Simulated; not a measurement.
# Energy ranking of SbAu₃S₃ structures

Theory: DFT PBE, scalar-relativistic, plane waves, PAW. Settings: cutoff 420 eV, Γ-centred meshes spaced at most about 0.3 Å⁻¹, and about 0.25 Å⁻¹ or finer for metals (2π included), Gaussian smearing. No spin polarisation.

Formation energies are uncorrected and refer to the elements' standard structures at the same level.

Temperature and zero-point effects are left out. The comparison covers the computed candidates alone. For metals, differences of a few meV/atom aren't resolved. Spin–orbit coupling, which can matter for Au and Sb, is left out. The reference form of S is held partly by dispersion forces, which this level lacks.

Invented guesses were relaxed alike, and ends that match in structure were merged. ΔE counts from the first row. Coordination counts S atoms around Au and Sb (those within 1.25 times the shortest such distance or 1.15 times the sum of covalent radii; a plus sign parts nearer from farther groups; the shortest distance is added where it is long for a bond; a slash parts the counts of unlike sites).

```json
{"#": "1", "reached from": "a relaxed cell, shaken at random and relaxed again", "type and space group": "Pm (No. 6)", "atoms": "7", "Å³/atom": "23.0", "coordination": "Sb 2, Au 2/12 from 3.8 Å", "ΔE (meV/atom)": "0", "gap on mesh (eV)": "0.00"}
{"#": "2", "reached from": "random cell", "type and space group": "P4mm (No. 99)", "atoms": "7", "Å³/atom": "20.8", "coordination": "Sb 4, Au 3+1/4+2", "ΔE (meV/atom)": "2", "gap on mesh (eV)": "0.00"}
{"#": "3", "reached from": "random cell", "type and space group": "Amm2 (No. 38)", "atoms": "7", "Å³/atom": "23.2", "coordination": "Sb 2, Au 2/10+4 from 3.8 Å", "ΔE (meV/atom)": "15", "gap on mesh (eV)": "0.00"}
{"#": "4", "reached from": "random cell", "type and space group": "P6/mmm (No. 191)", "atoms": "7", "Å³/atom": "20.9", "coordination": "Sb 12 from 3.8 Å, Au 2", "ΔE (meV/atom)": "242", "gap on mesh (eV)": "0.00"}
```

The first two are tied within the noise. The first: Space group Pm (No. 6), monoclinic, a = 5.546 Å, b = 5.394 Å, c = 5.616 Å, β = 106.6°. Around Sb lie 5 Au at 2.72–2.99 Å and 2 S at 2.78 Å; S on its first site is surrounded by 1 S at 2.06 Å and 2 Au at 2.72 Å; S on its second site is surrounded by 1 S at 2.05 Å and 2 Au at 2.72 Å; around S on its third site lie 2 S at 2.05–2.06 Å and 2 Sb at 2.78 Å; Au on its first site is surrounded by 1 Sb at 2.72 Å, 3 Au at 2.75–2.84 Å and 1 Au at 3.04 Å; 2 more sites not described. Its energy over the elements is +0.16 eV/atom. It can't be a ground state, since the elements alone are lower. An observed structure of this formula, if there is one, may be missing.

```xyz
7
Lattice="5.5465 0.0000 0.0000 0.0000 5.3939 0.0000 -1.6018 0.0000 5.3830" Properties=species:S:1:pos:R:3 pbc="T T T"
Sb   -0.8437    2.6970    4.3939
S     0.1373    0.0000    2.0851
S     1.4930    0.0000    5.2383
S    -0.2188    0.0000    4.1119
Au    2.7225    2.6970    2.5334
Au    0.0998    2.6970    1.7178
Au    1.8303    2.6970    5.2257
```

The second: Space group P4mm (No. 99), tetragonal, a = 5.101 Å, c = 5.592 Å. Around Sb lie 4 S at 2.84 Å and 4 Au at 3.06 Å; around S on a site of symmetry 2mm lie 3 Au at 2.55–2.64 Å, 2 Sb at 2.84 Å and 1 Au at 2.95 Å; around S on a site of symmetry 4mm lie 4 Au at 2.55 Å and 2 Au at 2.78–2.81 Å; around Au on a site of symmetry 4mm lie 4 S at 2.55 Å and 2 S at 2.78–2.81 Å; 1 more site not described. The shortest distance is 2.05 Å (S–S) in the first and 2.55 Å (Au–S) in the second. The first holds S–S units of three or more atoms (shortest 2.05 Å); in the second the shortest S–S distance is 3.61 Å. Cells relaxed within their symmetry can be saddle points.
